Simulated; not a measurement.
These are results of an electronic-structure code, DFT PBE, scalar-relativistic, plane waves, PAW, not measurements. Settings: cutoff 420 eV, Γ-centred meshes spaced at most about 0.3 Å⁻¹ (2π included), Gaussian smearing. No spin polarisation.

Each guess is relaxed in cell and atoms at zero pressure, on a coarse mesh first where it starts far from rest and then on a converged one. The steps can't lower the symmetry of the start, but it can rise. Energies are static (0 K, no zero-point motion).

Two unrelaxed guesses for CaBe₂O₃:

A.

```xyz
6
Lattice="3.0198 0.0000 0.0000 0.0000 3.0198 0.0000 0.0000 0.0000 6.4110" Properties=species:S:1:pos:R:3 pbc="T T T"
Ca    0.0000    0.0000    4.0078
Be    1.5099    1.5099    4.6711
Be    0.0000    0.0000    1.7325
O     1.5099    0.0000    6.4018
O     0.0000    1.5099    6.4018
O     1.5099    1.5099    2.4291
```

B.

```xyz
6
Lattice="2.6422 -4.0291 0.0000 2.6422 4.0291 0.0000 0.0000 0.0000 2.6300" Properties=species:S:1:pos:R:3 pbc="T T T"
Ca    2.6422    0.0000    0.0000
Be    2.6422    2.2915    0.0000
Be    2.6422   -2.2915    0.0000
O     0.0000    0.0000    0.0000
O     1.3211   -2.0145    1.3150
O     1.3211    2.0145    1.3150
```

Question: Which guess leads to the lower structure, and by how much?

Answer: A ends lower, by 243 meV/atom. A: P4mm at 9.7 Å³/atom → P4mm at 12.1 Å³/atom; B: Cmmm at 9.3 Å³/atom → Cmmm at 8.9 Å³/atom. Counting O atoms around Be and Ca (those within 1.25 times the shortest such distance or 1.15 times the sum of covalent radii; a plus sign parts nearer from farther groups; a slash parts the counts of unlike sites), the end of A has Ca 4+4, Be 4/5 and the end of B has Ca 2+8, Be 1+4. End of A. Conventional cell: a = 3.344 Å, c = 6.492 Å. Ca has 4 O at 2.37 Å, 1 Be at 2.63 Å and 4 O at 2.90 Å; Be on its first site is surrounded by 5 O at 1.74–1.79 Å; O on a site of symmetry 2mm is surrounded by 4 Be at 1.69–1.74 Å; 2 more sites not described. End of B. Conventional cell: a = 4.779 Å, b = 8.454 Å, c = 2.645 Å. Ca is surrounded by 2 O at 2.39 Å, 2 Ca at 2.65 Å, 6 Be at 2.71–2.83 Å and 8 O at 2.76 Å; around Be lie 1 O at 1.52 Å, 4 O at 1.88 Å, 4 Be at 2.65–2.67 Å and 3 Ca at 2.71–2.83 Å; around O on a site of symmetry mmm lie 2 Be at 1.52 Å and 2 Ca at 2.39 Å; 1 more site not described.

Ends held by symmetry can be saddle points. Weakly bound directions are ill-defined at this level, which has no dispersion term (P4mm), and this can change margins and order among such cells.
